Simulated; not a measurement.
**CdSe: the cell at several levels of theory**

The task here is to estimate one member of a computed series from the others.

Code: an electronic-structure code. PAW datasets, plane waves, zero pressure. The calculation is spin-unpolarised, and the structure need not be a phase that has been made.

### Starting point

The sheet's in-plane cell has a = 4.176 Å, b = 4.176 Å (γ = 120.0°), and its outermost atoms lie 0.40 Å apart along the normal. Near Cd stand 3 Se at 2.44 Å; near Se stand 3 Cd at 2.44 Å.

The structure in full:

```
CELL_PARAMETERS angstrom
4.17623 0.00000 0.00000
-2.08812 3.61673 0.00000
0.00000 0.00000 16.00000
ATOMIC_POSITIONS crystal
Cd 0.33333 0.66667 0.50000
Se 0.66667 0.33333 0.52500
```
The sheet repeats along a and b alone.

The first run:

input.yaml

```yaml
crystal:
  lattice:
    - [4.1762348936, 0.0, 0.0]
    - [-2.0881174468, 3.61672551, 0.0]
    - [0.0, 0.0, 16.0]
  atoms:
    - { symbol: Cd, position: [0.3333333333, 0.6666666667, 0.5] }
    - { symbol: Se, position: [0.6666666667, 0.3333333333, 0.525] }
  periodic: [true, true, false]
kpoints:
  mp_grid: { grid: [6, 6, 1] }
hamiltonian:
  xc: pbe
scf:
  occupations: { method: fermi_dirac, width: 0.02 }
relax:
  f_tol: 0.005
  cell: {}
```

Steps of the session up to this table: PBE: cell and atoms; Relaxation with r2SCAN; Relaxation with PBEsol; LDA: cell and atoms; Relaxing with HSE06.

One table of the session follows, with a row left open; its other results are not shown here.

```
 level  a (Å)  area (Å²/atom)
   PBE  4.430           8.499
r2SCAN  4.413           8.433
PBEsol  4.360           8.231
   LDA  4.308           8.037
 HSE06      ?               ?
```

**Question.** Estimate the row for HSE06.

As computed: a (Å): 4.418; area (Å²/atom): 8.453. In the column «a (Å)» it lies between r2SCAN (4.413) and PBE (4.430).

LDA gives the smallest cell and PBE the largest; they differ by 5.8 % in area, a mean of 2.8 % in length.

To keep in mind: Warnings in the runs' records: band table not solved further, slab cell height set, xc potential rough in thin density.

Wall times with 2 atoms in the input: LDA relaxation, 15 s; PBE relaxation, 15 s; r2SCAN relaxation, 20 s; PBEsol relaxation, 23 s; HSE06 relaxation, 2.6 min. They ran on one NVIDIA H100 GPU, with 2 threads of AMD EPYC 7R13 (Zen 3). The times give a sense of scale, and aren't a controlled comparison. The hosts were shared, so the times are rough. The program was a development build.
